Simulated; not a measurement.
Input and output of a field-response calculation (clamped ions) on HfSnO4 on the sites of monoclinic HfO2 (relaxed group P2/c) (a PAW code, r2SCAN). The cell was relaxed beforehand with r2SCAN.

The input:
```yaml
crystal:
  lattice:
    - [5.2171940886, 0.0488213518, 0.4232797683]
    - [0.0487054085, 4.828598061, 0.0056888412]
    - [-0.4641450461, -0.0020514632, 5.7210725565]
  atoms:
    - { symbol: Hf, position: [0.2499999572, 0.499999684, 0.6733012516] }
    - { symbol: Sn, position: [0.7500000443, 0.9999989752, 0.8334464821] }
    - { symbol: Hf, position: [0.7500000428, 0.500000316, 0.3266987484] }
    - { symbol: Sn, position: [0.2499999557, 1.0248e-06, 0.1665535179] }
    - { symbol: O, position: [0.4248337214, 0.7731583436, 0.8921071945] }
    - { symbol: O, position: [0.5827043867, 0.2726814842, 0.6086627334] }
    - { symbol: O, position: [0.5751662786, 0.2268416564, 0.1078928055] }
    - { symbol: O, position: [0.4172956133, 0.7273185158, 0.3913372666] }
    - { symbol: O, position: [0.0827041201, 0.2726818049, 0.3913372738] }
    - { symbol: O, position: [0.9248353704, 0.7731572269, 0.1078923223] }
    - { symbol: O, position: [0.9172958799, 0.7273181951, 0.6086627262] }
    - { symbol: O, position: [0.0751646296, 0.2268427731, 0.8921076777] }
kpoints:
  mp_grid: { grid: [4, 4, 4] }
hamiltonian:
  xc: r2scan
scf:
  occupations: { method: fixed }
dielectric: {}
```

Q: It ran on 1 × NVIDIA H100 80GB HBM3 with 2 threads of AMD EPYC 7R13 Processor (Zen 3), with other jobs on the host. About how long did it take, and how much host memory at the peak?

A: About 2.1 min, with a peak of 4.2 GiB.

Output, abridged:
```
Warning: the atoms were moved onto the symmetric positions of the space group found under crystal.symmetry.tolerance 1.0e-5 (fractional […]
Functional definition: r2SCAN
Crystal: 12 atoms, lattice volume = 145.059 Å³
Basis set: ecut = 500 eV, 3697 PW (Γ)
Bands: 77, of which v1, the nominal top of the filled ones, is band 64 counted from 1 (63 counted from 0)
Symmetry: 4 space group operations
k-points: 36 of 64 (irreducible under 1 space group operation, time reversal used)
Free energy (F): -48104.941184 eV
Fermi energy:    10.477584 eV
--- Dielectric response (ions clamped): 3 representative field directions + reference, inside a basis on a mesh of 216 k-points ---
  ε∞ (high-frequency dielectric tensor):
        4.367763    -0.012400     0.019071
       -0.012400     4.185494    -0.000987
        0.019071    -0.000987     4.134189
  Born effective charges Z* (e; rows j = field, columns β = displacement):
    site 0:
         5.70371    0.18533    0.04832
         0.28894    5.00563    0.02340
         0.04835    0.01500    5.11292
    site 1:
         4.42713   -0.11631    0.00265
        -0.19087    4.56784   -0.01542
         0.00263   -0.00937    4.39413
    site 2:
         5.70371    0.18533    0.04832
         0.28894    5.00563    0.02340
         0.04835    0.01500    5.11292
    site 3:
         4.42713   -0.11631    0.00265
        -0.19087    4.56784   -0.01542
         0.00263   -0.00937    4.39413
    site 4:
        -2.29852   -0.54589   -0.13859
        -0.57078   -2.42221   -0.84593
        -0.23412   -0.94069   -2.43552
    site 5:
        -2.78308    0.52408    0.36120
         0.52997   -2.36443    0.74073
         0.15868    0.78027   -2.30192
    site 6:
        -2.29852   -0.54589   -0.13859
        -0.57078   -2.42221   -0.84593
        -0.23412   -0.94069   -2.43552
    site 7:
        -2.78308    0.52408    0.36120
         0.52997   -2.36443    0.74073
         0.15868    0.78027   -2.30192
    site 8:
        -2.68795    0.64328   -0.42375
         0.64258   -2.36341   -0.64561
        -0.22122   -0.68557   -2.39808
    site 9:
        -2.36129   -0.69049    0.15016
        -0.69985   -2.42342    0.74284
         0.24568    0.84037   -2.37154
    site 10:
        -2.68795    0.64328   -0.42375
         0.64258   -2.36341   -0.64561
        -0.22122   -0.68557   -2.39808
    site 11:
        -2.36129   -0.69049    0.15016
        -0.69985   -2.42342    0.74284
         0.24568    0.84037   -2.37154
  ε∞ is read to err by 2.8e-2, Z* by 1.5e-1 e
```

The clamped-ion dielectric constant comes out as a tensor with principal values 4.13, 4.18, 4.37. Born charges, averaged over directions: Hf +5.27, Sn +4.46, O -2.48 to -2.39 e. The program notes that the ground state's band table doesn't vouch for all the bands that the response reads.

No spin polarisation. The prototype was imposed, so other structures may be more stable.
